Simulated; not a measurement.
All numbers below come from an electronic-structure code, DFT PBE, scalar-relativistic, plane waves, PAW. Several structures of ScAlSbP₃ were relaxed, and the powder pattern of one of them was computed from 10° to 70° in 2θ (λ = 1.5406 Å; lines under 1 % are left out).

Cu Kα1 powder pattern (kinematic, no thermal factors).
2θ (°) (relative intensity): 16.49 (66), 18.21 (16), 21.09 (3), 24.66 (100), 25.52 (44), 28.00 (16), 33.34 (15), 34.43 (28), 36.90 (35), 38.25 (52), 39.21 (30), 40.21 (10), 40.66 (14), 42.88 (1), 42.95 (12), 44.47 (27), 45.40 (18), 47.01 (14), 50.57 (9), 50.62 (5), 50.97 (3), 51.35 (17), 52.44 (5), 54.24 (10), 54.58 (14), 55.71 (7), 56.16 (3), 57.13 (4), 57.88 (9), 59.45 (8), 59.55 (5), 60.49 (14), 61.16 (2), 64.27 (4), 64.57 (3), 65.83 (5), 67.37 (9), 68.02 (6), 68.08 (1), 68.80 (3), 69.11 (3), 69.70 (1), 69.98 (4)

Problem. Which structure gives it?
A.

```
Sc Al Sb P
1.0
     4.73982    0.00000    0.00000
     0.00000    4.73982    0.00000
     0.00000    0.00000    5.51361
Sc Al Sb P
1 1 1 3
Cartesian
  0.0000 0.0000 0.0000
  2.3699 2.3699 2.7568
  2.3699 2.3699 0.0000
  0.0000 2.3699 2.7568
  2.3699 0.0000 2.7568
  0.0000 0.0000 2.7568
```

B.

```
Sc Al Sb P
1.0
     5.30177    0.00000    0.00000
    -2.65089    4.59147    0.00000
     0.00000    0.00000    5.24320
Sc Al Sb P
1 1 1 3
Direct
  0.00000 0.00000 0.00000
  0.66667 0.33333 0.00000
  0.33333 0.66667 0.00000
  0.94566 0.47283 0.50000
  0.52717 0.47283 0.50000
  0.52717 0.05434 0.50000
```

C.

```
Sc Al Sb P
1.0
     4.86858    0.00000    0.00000
     0.00000    3.48724    4.20856
     0.00000   -3.48724    4.20856
Sc Al Sb P
1 1 1 3
Direct
  0.00000 0.24536 0.24536
  0.00000 0.80475 0.80475
  0.50000 0.96151 0.96151
  0.00000 0.53802 0.53802
  0.50000 0.06947 0.39607
  0.50000 0.39607 0.06947
```

D.

```
Sc Al Sb P
1.0
     5.26586    0.00000    0.00000
    -2.63293    4.56037    0.00000
     0.00000    0.00000   10.35492
Sc Al Sb P
2 2 2 6
Direct
  0.00000 0.00000 0.00000
  0.00000 0.00000 0.50000
  0.66667 0.33333 0.00000
  0.33333 0.66667 0.00000
  0.66667 0.33333 0.50000
  0.33333 0.66667 0.50000
  0.50000 0.50000 0.80778
  0.50000 0.00000 0.80778
  0.00000 0.50000 0.80778
  0.50000 0.50000 0.19222
  0.50000 0.00000 0.19222
  0.00000 0.50000 0.19222
```

Solution. C. Its strongest line, at 2θ = 24.66°, has d = λ/(2 sin θ) = 3.607 Å and is the (1 1 1) reflection of the conventional Amm2 cell with a = 4.869 Å, b = 6.974 Å, c = 8.417 Å. The others have their strongest lines at 31.2° (A); 38.0° (B); 38.3° (D).

The cells needn't be stable.
